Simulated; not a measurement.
Two states of K₂Cr₂Se₄S

```
Se Cr K S
1.0
     3.25137    6.18848   -0.15537
     3.40408   -2.15100    0.09852
    -1.23723    2.35375   -7.71597
Se Cr K S
4 2 2 1
Direct
  0.39178 0.32056 0.17400
  0.86893 0.81422 0.17997
  0.13273 0.12199 0.82032
  0.62574 0.67058 0.83156
  0.24921 0.72042 0.98604
  0.77334 0.25800 0.02344
  0.98920 0.50611 0.49857
  0.48887 0.98189 0.48267
  0.82253 0.14572 0.71766
```

The numbers come from plane-wave PAW DFT: PBE, with U_eff = 3.3 eV on Cr d (all-electron-ortho-atomic projectors), 420 eV, 3×5×3 (shifted by 0, 0, 0.5 steps) k points, fermi-dirac occupations (width 0.1 eV). Nothing was relaxed. The cell carries a charge of -1 e on a uniform background.

State A: Cr5 up, Cr6 down (collinear spin). State B: Cr5 up, Cr6 up (collinear spin).

**Question.** Compare the two self-consistent states.

**Answer.** State B is lower by 19.3 meV an atom at zero smearing; in free energy at this smearing B lies -17.7 meV an atom from A.

| state | free energy (meV/atom) | largest moment in a small sphere (μB) | net moment (μB/cell) | gap on mesh (eV) | pressure (GPa) | largest force (eV/Å) |
| --- | --- | --- | --- | --- | --- | --- |
| A | 17.7 | 3.64 | 0.35 | metal | n/a | 2.16 |
| B | 0.0 | 3.65 | 7.33 | metal | n/a | 2.11 |

Origin: a cell with a point defect, so it need not be a known compound. Caveats: another magnetic order, which this cell may not hold, can open a gap; the k mesh is coarse if the cell is a metal; atoms or cell far from equilibrium; charged cell with a uniform background.

Of two timed runs behind this (inputs of 9 atoms), the shorter took 31 s of wall time and the longer 43 s, on 2 threads (processor not recorded). The program was a development build.
